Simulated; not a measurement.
Computed with DFT PBE, scalar-relativistic, plane waves, PAW. Settings: cutoff 420 eV, Γ-centred meshes spaced at most about 0.3 Å⁻¹, and about 0.25 Å⁻¹ or finer for metals (2π included), Gaussian smearing. No spin polarisation.

All energies are static (0 K, no zero-point motion).

Two relaxed structures of Mg3Te:

A.

```yaml
crystal:
  lattice:
    - [4.01840, 0.00000, 0.00000]
    - [-2.00920, 3.48004, 0.00000]
    - [0.00000, 0.00000, 8.09024]
  atoms:
    - { symbol: Mg, position: [0.66667, 0.33333, 0.72046] }
    - { symbol: Mg, position: [0.66667, 0.33333, 0.27954] }
    - { symbol: Mg, position: [0.00000, 0.00000, 0.00000] }
    - { symbol: Te, position: [0.00000, 0.00000, 0.50000] }
```

B.

```yaml
crystal:
  lattice:
    - [0.00000, 3.70491, 3.70491]
    - [3.70491, 0.00000, 3.70491]
    - [3.70491, 3.70491, 0.00000]
  atoms:
    - { symbol: Mg, position: [0.25000, 0.25000, 0.25000] }
    - { symbol: Mg, position: [0.75000, 0.75000, 0.75000] }
    - { symbol: Mg, position: [0.50000, 0.50000, 0.50000] }
    - { symbol: Te, position: [0.00000, 0.00000, 0.00000] }
```

**Question.** Which is lower in energy, and by how much?

**Answer.** A is lower, by 114 meV/atom. A has space group P-6m2 (No. 187), 28.3 Å³/atom and no gap on its mesh; B has the BiF3 (D0_3) type, space group Fm-3m (No. 225), 25.4 Å³/atom and no gap. Counting Mg atoms around Te (those within 1.25 times the shortest such distance or 1.15 times the sum of covalent radii, 1.27 where that leaves under three; a plus sign parts nearer from farther groups), A has Te 6 and B has Te 8+6. The lower one is the more open, so pressure narrows the difference. In A, Mg on a site of symmetry 3m has 3 Te at 2.93 Å, 3 Mg at 3.24 Å and 1 Mg at 3.57 Å; Mg on a site of symmetry -6m2 has 6 Mg at 3.24 Å, 6 Mg at 4.02 Å and 2 Te at 4.05 Å; Te has 6 Mg at 2.93 Å, 6 Te at 4.02 Å and 2 Mg at 4.05 Å. In B, Mg on a site of symmetry -43m is surrounded by 4 Mg at 3.21 Å, 4 Te at 3.21 Å and 6 Mg at 3.70 Å; Mg on a site of symmetry m-3m is surrounded by 8 Mg at 3.21 Å and 6 Te at 3.70 Å; Te is surrounded by 8 Mg at 3.21 Å and 6 Mg at 3.70 Å. Both come from invented guesses. The lowest form computed isn't among them: it has Mg and Te ordered on fcc sites, space group P4/mmm (No. 123), 24.6 Å³/atom and lies 13 meV/atom below the best shown.

Spin–orbit coupling, which can matter for Te, is left out. Cells relaxed within their symmetry can be saddle points. Some candidate types were left out of the draw beforehand, so a known form may be missing.
